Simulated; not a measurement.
## K$_{3}$Sb: from a first guess to the relaxed D03 type

First guess:

```yaml
crystal:
  lattice:
    - [0.00000, 4.05633, 4.05633]
    - [4.05633, 0.00000, 4.05633]
    - [4.05633, 4.05633, 0.00000]
  atoms:
    - { symbol: Sb, position: [0.00000, 0.00000, 0.00000] }
    - { symbol: K, position: [0.50000, 0.50000, 0.50000] }
    - { symbol: K, position: [0.25000, 0.25000, 0.25000] }
    - { symbol: K, position: [0.75000, 0.75000, 0.75000] }
```

Method: DFT, PBE, PAW with the program's default frozen-core files, scalar-relativistic.

Cell and atoms relax within the symmetry of the start on a 7×7×7 k mesh with 0.08 eV Fermi–Dirac smearing.

The start is built from a prototype, known or not as a phase of this compound; the cutoff is 420 eV.

Spin–orbit coupling is left out, though it moves levels of the heavy atoms by tenths of an eV or more.

Question: What is the pressure of the first guess?

Answer: 2.95 GPa.

Question: What does it relax to?

Answer: a = 8.551 Å, b = 8.551 Å, c = 8.551 Å, α = 90.00°, β = 90.00°, γ = 90.00° (conventional cell), 39.07 Å³ per atom:
Space group Fm-3m (No. 225). a = 8.551 Å, b = 8.551 Å, c = 8.551 Å, α = 90.00°, β = 90.00°, γ = 90.00°
| atom | site | symmetry | x | y | z |
| --- | --- | --- | --- | --- | --- |
| Sb | 4a | m-3m | 0.0000 | 0.0000 | 0.0000 |
| K | 4b | m-3m | 0.5000 | 0.0000 | 0.0000 |
| K | 8c | -43m | 0.2500 | 0.7500 | 0.7500 |

Question: How much energy does the relaxation release?

Answer: 46 meV/atom.

Cost: the run behind this (4 atoms in its input) needed 16 s (wall time) on one thread (processor not recorded). The program was a development build.
